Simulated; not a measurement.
**LaZn₅: reading a single point**

```
CELL_PARAMETERS angstrom
2.74306 4.91399 -0.12944
-2.58530 4.82291 -0.26456
0.10495 -0.17669 4.10228
ATOMIC_POSITIONS crystal
La 0.99031 0.01230 0.96213
Zn 0.37773 0.31842 0.00073
Zn 0.65706 0.67908 0.00129
Zn 0.49087 0.55516 0.48113
Zn 0.44781 0.03400 0.47211
Zn 0.01855 0.50429 0.47871
```

Level: PBE, spin-orbit coupling; 420 eV; 4×4×5 (shifted by 0.5, 0, 0 steps) mesh; gaussian occupations (width 0.1001 eV); the program, fixed geometry.

The state carries no moments; the state need not be the lowest.

**Question.** Where is the largest force?

**Answer.** The largest is on Zn5: 0.97 eV/Å, components (0.76, 0.30, 0.53). It makes 141° with the line to a nearest neighbour, Zn6 at 2.40 Å, pointing away from it.

**Question.** Is it stable against the elements?

**Answer.** -0.20 eV an atom against the elements' usual phases (free molecules for gases, crystals otherwise, with no correction for O₂ or N₂), so it is bound against them; other compounds may still compete. Relaxing would lower it.

**Question.** Is the cell too large or too small?

**Answer.** The pressure is 6.3 GPa (compression positive), so with the atoms held at these fractions the cell would first expand; the forces are large, so a full relaxation may end otherwise. The principal stresses 0.6, 5.6, 12.6 GPa differ, so its shape would change too.

**Question.** What happens at the Fermi level?

**Answer.** It is a metal, with about 2.4 states/eV a cell as the mean within 0.25 eV of the Fermi level.

Origin: a known structure type with other elements, at an estimated volume, so it need not be a known compound. Caveats: the k mesh is coarse if the cell is a metal; f levels without a U or exact exchange are poorly placed.

Timing: the run behind this (6 atoms in its input) took 77 s of wall time on 2 threads (processor not recorded). The program was a development build.
